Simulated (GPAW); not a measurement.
The system is CuO.

```
Cu O
1.0
     3.17550    0.00000    0.00000
     0.00000    3.17550    0.00000
     0.00000    0.00000    4.64953
Cu O
2 2
Direct
  0.00000 0.00000 0.00000
  0.50000 0.50000 0.00000
  0.50000 0.00000 0.26700
  0.00000 0.50000 0.73300
```

The cell was built by a generator and needn't be a form met in nature.

Base run:

| Item | Value |
| --- | --- |
| Program | GPAW 26.7.0 |
| Functional | PBE |
| Potentials or basis | GPAW PAW data sets (gpaw-data 1.2.1) |
| Cutoff | 800 eV |
| Basis | pw |
| k mesh | 8 × 8 × 6 |
| Occupations | fermi-dirac, width 0.05 eV |
| Spin | no spin polarisation |

Its results: band gap on the k mesh none (metal or under the smearing width); pressure 18.6 GPa; largest force 0.664 eV/Å.

Question: The run is repeated on the same cell with these changes: potentials or basis from GPAW PAW data sets (gpaw-data 1.2.1) to SG15 ONCV 1.2; cutoff from 800 eV to 1100 eV; valence electrons from 34 to 50. What comes out?

Answer: Band gap on the k mesh none (metal or under the smearing width); pressure 16.8 GPa; largest force 0.896 eV/Å.

Caveats: the run has no spin polarisation; semilocal functionals often make such compounds metallic where correlation or magnetic order opens a gap, which also shifts bond lengths.

Not every run made on this cell is shown here.

Time and hardware: of two timed runs behind this (PBE single point; inputs of 4 atoms), the shorter needed 91 s of wall time and the longer 2.5 min, on one thread of Arm Neoverse V2. The hosts were shared with other jobs.
